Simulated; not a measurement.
An input (plane waves, PAW) for FeS2 in the CdI2-type structure that has something wrong with it:

```yaml
crystal:
  lattice:
    - [3.204977747608, 0.0, 0.0]
    - [-1.602488873804, 2.775592147993, 0.0]
    - [0.0, 0.0, 6.7993031003]
  atoms:
    - { symbol: Fe, position: [0.0, 0.0, 0.0], spin: 4.0 }
    - { symbol: S, position: [0.3333333333333, 0.6666666666667, 0.1952590695] }
    - { symbol: S, position: [0.6666666666667, 0.3333333333333, 0.8047409305] }
basis:
  ecutwfc: 420
  ecutrho_ratio: 4
kpoints:
  mp_grid: { grid: [12, 12, 6] }
hamiltonian:
  xcs: pbe
scf:
  occupations: { method: gaussian, width: 0.05 }
  max_iter: 75
output:
  forces: true
  stress: true
magnetization:
  spin_polarized: true
```

Launched as:
```sh
dft run input.yaml --threads 2 --pin off --max-ram 2662MiB --backend cpu --events-out ev --progress --plain --runs-dir out
```

**Question.** What is wrong with it?

**Answer.** A misspelt key. Against the sound input: hamiltonian.xc: "xc" → "xcs" (the cap on iterations is only a precaution).

What the program printed:

```
Error: YAML parse error: error: line 16 column 3: unknown field `xcs`, expected one of xc, dispersion, noncollinear_xc, pseudopotentials, hubbard, deformation_potential_offset, integrals
  --> <input>:16:3
   |
```

The input was refused before any iteration. Cost: 0.02 s on 2 threads of Arm Neoverse V2, on a shared host, peak memory 0.021 GiB. The run before the change (PBE, 420 eV, 12×12×6 mesh) gave:

```tsv
run	P (GPa)	gap on the mesh (eV)	cell moment (μB)	largest force component (eV/Å)
sound	0.0	metal	1.86	0.001
```

The two runs also differ in their start: the sound one had the moments 1.79, 0.00, 0.00 μB typed, and went on from the state of an earlier run.

The start was a prototype's sites filled with these elements. The Crystallography Open Database lists the compound in space groups Pca21, Pnnm, Pa-3, so this is a trial structure.

Of that run: The run wasn't fully tested for a lower electronic state. The structure is built of weakly bound layers, and this functional has no dispersion term, so their spacing and all that hangs on it (volume, the soft elastic constants, low modes, dielectric constants) are poorly given.
